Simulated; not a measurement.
A crystal relaxed with r2SCAN in a plane-wave code has space group Pmm2 (No. 25) and a = 3.851 Å, b = 7.799 Å, c = 5.515 Å.

```tsv
atom	site	x	y	z
B	2g	0.0000	0.7678	0.9992
Sb	2h	0.5000	0.7749	0.2336
B	1c	0.5000	0.0000	0.4948
Sb	1a	0.0000	0.0000	0.7325
Xx	1d	0.5000	0.5000	0.5005
Sb	1b	0.0000	0.5000	0.8066
```

With r2SCAN the gap is 0.19 eV and direct, at Γ. With HSE06 the gap is 0.59 eV and direct, at Γ. The PBE gap is direct at Γ: 0.06 eV. (With 0.02 eV of smearing so small a gap leaves both edges partly filled, and it could close between the points sampled.) Meshes: r2SCAN 6×4×6, HSE06 4×2×4, PBE 6×4×6.

Task: Which element is Xx?
A. Al
B. Tl
C. In
D. Ga

Result: A. Xx is Al: AlB3Sb4, ordered on the zincblende lattice (Pmm2) with 8 atoms a cell. Around B lie 4 Sb at 2.32–2.34 Å; around Sb lie 3 B at 2.27–2.32 Å and 1 Al at 2.60 Å; around B lie 4 Sb at 2.27–2.33 Å; around Sb lie 4 B at 2.33 Å; around Al lie 4 Sb at 2.56–2.60 Å; around Sb lie 2 B at 2.34 Å and 2 Al at 2.56 Å.

The cell comes from a prototype generator: it can be a known phase or a hypothetical one. Spin polarisation is off.

Spin-orbit coupling is left out, which matters wherever the heavy atoms make up the band edges.

The meshes of the hybrids are coarse, so their gaps aren't converged to the digits shown.

Wall times with 8 atoms in the input: r2SCAN single point, 22 s; PBE band structure, 26 s; PBE relaxation, 44 s; r2SCAN relaxation, 57 s; HSE06 single point, 2.2 min. They ran on 4 threads of Arm Neoverse V1. This isn't a like-for-like benchmark. The hosts were shared, and the program was a development build.
